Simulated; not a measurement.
# Ca started on a Hf site next to Ca started on a Hf site in monoclinic HfO2, 96 atoms, charge 0 (first site at 0.639, 0.521, 0.604 in fractions of the cell)

All numbers come from an electronic-structure code (PAW, plane waves, no spin–orbit coupling) at the single k point (¼, ¼, ¼) without its symmetry partners. The atoms were relaxed with PBEsol in a fixed cell; other functionals are single points on those atoms unless said otherwise. The valence top and gap of the host come from its small cell on a dense mesh, with the band extrema sought between the mesh points, lined up by the mean potential, PBEsol gap 3.97 eV, r²SCAN gap 4.58 eV.

Cell: a = 10.192 Å, b = 10.353 Å, c = 10.541 Å, α = 90.00°, β = 99.61°, γ = 90.00°.

Nearest atoms after relaxation, from the placed atom (for vacancies from the middle of the vacant sites): O at 2.21 Å, O at 2.23 Å, O at 2.25 Å, O at 2.32 Å, O at 2.35 Å, O at 2.36 Å, O at 2.37 Å, Ca at 3.29 Å.

Chemical potentials μ are those of reference phases of the elements at zero temperature by the same functional (the usual solids, diamond for C, grey Sn, and the molecules H2, N2, O2, F2, Cl2, Br2 and S8).

| functional | E(defect) − E(host) − Σ nμ + q·E_VBM (eV) | monopole (eV) | alignment (eV) | formation energy at E_F = VBM (eV) | moment (μB) | wall time, shared host |
| --- | --- | --- | --- | --- | --- | --- |
| PBEsol | 13.61 | 0.00 | 0.00 | 13.61 | 4.0 | 32 s on NVIDIA GB300 (relaxation) |

Task: Estimate the formation energy and moment that r²SCAN gives on these atoms.

Result: 14.78 eV at E_F = VBM, moment 4.0 μB.

r²SCAN one-electron levels near the gap (the ten most localised at most), from the host's valence top:

```csv
level (eV),spin,filling,atoms sharing it,element of the atom with most weight
-0.30,down,1.00,41.0,spread
-0.29,up,1.00,15.1,O
-0.23,down,1.00,39.7,spread
-0.20,down,1.00,29.7,spread
-0.18,up,1.00,22.7,O
-0.02,down,0.68,12.1,O
-0.01,down,0.32,13.3,O
0.08,down,0.00,21.0,O
0.52,down,0.00,5.7,O
0.68,down,0.00,5.5,O
```

PBEsol tends to spread a hole over several anions where a hybrid would trap it on one, and single points on PBEsol atoms lack that distortion.

All elements are taken at their own reference at once; growth conditions shift these energies, within the limits that competing phases set.

One k point and a cell of this size can leave errors of several tenths of an eV in such numbers.
